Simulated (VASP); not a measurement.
Runs of VASP 6.6.1 on CrN. The structure is cubic, space group Pm-3m (No. 221). Conventional cell: a = 2.606 Å, b = 2.606 Å, c = 2.606 Å, α = 90.00°, β = 90.00°, γ = 90.00°. Cr (site symmetry m-3m) has 8 N at 2.26 Å as nearest neighbours. N (site symmetry m-3m) is surrounded by 8 Cr at 2.26 Å. The cell comes from a database or a generator and needn't be the stable form of this composition.

| task | level | spin | U | cell | k mesh | cutoff (eV) | smearing | gap on the mesh (eV) | pressure (GPa) | moment (μB) |
| --- | --- | --- | --- | --- | --- | --- | --- | --- | --- | --- |
| single point | r2SCAN+U | collinear, ferromagnetic start | Cr d U = 3 eV | as given | 7 × 7 × 7 | 520 | gaussian 0.05 eV | none | 18.1 | 3.00 |
| phonons | PBEsol | collinear, ferromagnetic start | - | relaxed | 7 × 7 × 7 | 600 | gaussian 0.02 eV | - | - | (a) |
| single point | PBE | collinear, ferromagnetic start | - | as given | 10 × 10 × 10 | 520 | fermi-dirac 0.05 eV | none | -27.0 | (b) |
| single point | PBEsol+U | non-collinear, random start | Cr d U = 4 eV | as given | 7 × 7 × 7 | 520 | gaussian 0.05 eV | none | 11.9 | 3.00 |
| single point | r2SCAN+U | off | Cr d U = 3 eV | as given | 7 × 7 × 7 | 520 | gaussian 0.05 eV | none | -29.4 | - |
| single point | PBEsol+U | collinear, ferromagnetic start | Cr d U = 4 eV | as given | 7 × 7 × 7 | 520 | gaussian 0.05 eV | none | 11.7 | 3.00 |
| single point | PBEsol+U | collinear, random start | Cr d U = 4 eV | as given | 7 × 7 × 7 | 520 | gaussian 0.05 eV | none | 11.9 | 3.00 |
| single point | r2SCAN+U | collinear, random start | Cr d U = 3 eV | as given | 7 × 7 × 7 | 520 | gaussian 0.05 eV | none | 18.1 | 3.00 |
| single point | r2SCAN+U | collinear, random start | Cr d U = 6 eV | as given | 7 × 7 × 7 | 520 | gaussian 0.05 eV | none | 27.7 | 3.00 |

Alike in all rows: potentials or basis VASP PAW PBE potentials, release 64 (Cr_pv, N).

Q: Estimate the missing entries.

A: (a) 0.63; (b) 1.09.

Caveats: the PAW data sets were made with another functional, which shifts forces and pressure a little (some runs); a cell with one magnetic atom can't hold antiferromagnetic order, which such compounds often take (some runs); some modes are imaginary (some runs); so large a pressure means that the cell lies far from this level's equilibrium, or that cutoff or potentials fall short (some runs); the pressure on the cell as given is tens of GPa (some runs); U without spin polarisation on a metal has little footing (some runs).

A k mesh can miss the band edges.

A gap of «none» marks a metal or a gap under the smearing width.

Not every run made on this cell is shown here.

Wall times: PBE single point (2 atoms), 14 s; PBEsol+U single point (3 runs, 2 atoms), 7 s to 4.7 min each; r2SCAN+U single point (4 runs, 2 atoms), 11 to 66 s each; PBEsol phonon run, 5.2 min. They ran on one MPI rank of AMD EPYC 7571 or Intel Xeon 6975P-C (Granite Rapids). Launch command of the longest: `mpirun -np 1 vasp_std > vasp.out`. This isn't a like-for-like benchmark. The hosts were shared, so the times are rough.
